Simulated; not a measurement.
Level of theory: DFT PBE, scalar-relativistic, plane waves, PAW. All cells share a 420 eV cutoff and Γ-centred k meshes spaced at most about 0.3 Å⁻¹ (about 0.25 or finer for metals, 2π included). No spin polarisation in the final relaxations.

All energies are static (0 K, no zero-point motion).

Compare these two cells of Al3Cu, each relaxed at this level.

A.

```yaml
crystal:
  lattice:
    - [2.81747, 0.00000, 0.00000]
    - [-1.40874, 2.44000, 0.00000]
    - [0.00000, 0.00000, 8.84865]
  atoms:
    - { symbol: Al, position: [0.33333, 0.66667, 0.00000] }
    - { symbol: Al, position: [0.66667, 0.33333, 0.26895] }
    - { symbol: Al, position: [0.66667, 0.33333, 0.73105] }
    - { symbol: Cu, position: [0.33333, 0.66667, 0.50000] }
```

B.

```yaml
crystal:
  lattice:
    - [1.42818, 0.82456, 8.60626]
    - [-1.42818, 0.82456, 8.60626]
    - [0.00000, -1.64912, 8.60626]
  atoms:
    - { symbol: Al, position: [0.74445, 0.74445, 0.74445] }
    - { symbol: Al, position: [0.25555, 0.25555, 0.25555] }
    - { symbol: Al, position: [0.50000, 0.50000, 0.50000] }
    - { symbol: Cu, position: [0.00000, 0.00000, 0.00000] }
```

Question: Which form is favoured at zero pressure, and by what margin per atom?

Answer: B is lower, by 36 meV/atom. A has Al and Cu ordered on hcp sites, space group P-6m2 (No. 187), 15.2 Å³/atom and no gap on its mesh; B has Al and Cu ordered on fcc sites, space group R-3m (No. 166), 15.2 Å³/atom and no gap. In A, Al on a site of symmetry -6m2 is surrounded by 12 Al at 2.82–2.88 Å; around Al on a site of symmetry 3m lie 3 Cu at 2.61 Å and 9 Al at 2.82–2.88 Å; Cu is surrounded by 6 Al at 2.61 Å and 6 Cu at 2.82 Å. In B, Al on a site of symmetry 3m has 3 Cu at 2.60 Å and 9 Al at 2.83–2.86 Å; Al on a site of symmetry -3m is surrounded by 12 Al at 2.83–2.86 Å; Cu is surrounded by 6 Al at 2.60 Å and 6 Cu at 2.86 Å. Both come from invented guesses.

With atoms moved at random, R-3m came back. Other cells relaxed within their symmetry can be saddle points.

Cost: of two of the runs behind this (PBE cell relaxation; inputs of 4 atoms), the shorter took 49 s of wall time and the longer 96 s, on one thread of Intel Xeon Platinum 8488C (Sapphire Rapids). Launch command: `dft run input.yaml --threads 1 --pin off --max-ram 2560MiB --backend cpu --events-out ev --progress --plain --runs-dir out`. The hosts were shared, and the program was a development build.
